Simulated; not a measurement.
**Density of states of Li₃P**

```cif
data_structure
_symmetry_space_group_name_H-M 'Fm-3m'
_symmetry_Int_Tables_number 225
_cell_length_a 5.9350
_cell_length_b 5.9350
_cell_length_c 5.9350
_cell_angle_alpha 90.000
_cell_angle_beta 90.000
_cell_angle_gamma 90.000
_cell_volume 209.06
loop_
_atom_site_label
_atom_site_type_symbol
_atom_site_symmetry_multiplicity
_atom_site_Wyckoff_symbol
_atom_site_fract_x
_atom_site_fract_y
_atom_site_fract_z
_atom_site_occupancy
P1 P 4 a 0.00000 0.00000 0.00000 1
Li1 Li 4 b 0.50000 0.00000 0.00000 1
Li2 Li 8 c 0.25000 0.75000 0.75000 1
```

The runs use the primitive cell with vectors (0.000, 2.968, 2.968), (2.968, 0.000, 2.968), (2.968, 2.968, 0.000) Å, to which the k mesh refers.

The structure comes from a relaxation in the same program, started in the D03 type, and has space group Fm-3m. Whether it is a known phase or the ground state wasn't checked.

The calculation used DFT, PBE, all-electron LAPW, scalar-relativistic.

The runs use a Γ-centred 11×11×11 k mesh, Fermi–Dirac smearing of 0.05 eV, basis error target 1 meV/atom, no spin polarisation.

States per eV and cell, averaged over 0.6 eV, from -10.0 to 2.4 eV, with energies (bin centres) from the valence-band top; empty bins are left out. The partial columns, the largest 3 alone, are projections on Löwdin-orthogonalised atomic shells (those that the program's projection atoms carry: the occupied ones and, for some elements, an empty d or f shell; other empty shells have no column), summed over atoms of an element. Weights on diffuse s and p shells depend on that basis and aren't pure angular character.

| E (eV) | total | P 3p | Li 2s | P 3s |
| --- | --- | --- | --- | --- |
| -9.8 | 0.14 | 0.00 | 0.07 | 0.07 |
| -9.2 | 2.05 | 0.00 | 0.55 | 1.48 |
| -8.6 | 1.15 | 0.00 | 0.10 | 1.04 |
| -3.8 | 0.16 | 0.10 | 0.05 | 0.00 |
| -3.2 | 2.07 | 1.41 | 0.57 | 0.04 |
| -2.6 | 1.41 | 1.04 | 0.27 | 0.05 |
| -2.0 | 2.24 | 1.83 | 0.26 | 0.03 |
| -1.4 | 2.00 | 1.72 | 0.14 | 0.02 |
| -0.8 | 1.58 | 1.43 | 0.05 | 0.01 |
| -0.2 | 0.54 | 0.51 | 0.01 | 0.00 |
| 1.6 | 0.09 | 0.00 | 0.07 | 0.01 |
| 2.2 | 0.43 | 0.02 | 0.32 | 0.02 |

Problem. Which of the resolved shells contributes most in the top eV of the valence band?

Solution. P 3p, with 91 % of all states there; Li 2s follows with 3 %.

Timing: the run behind this (4 atoms in its input) took 7.8 s on one thread (processor not recorded). The program was a development build.
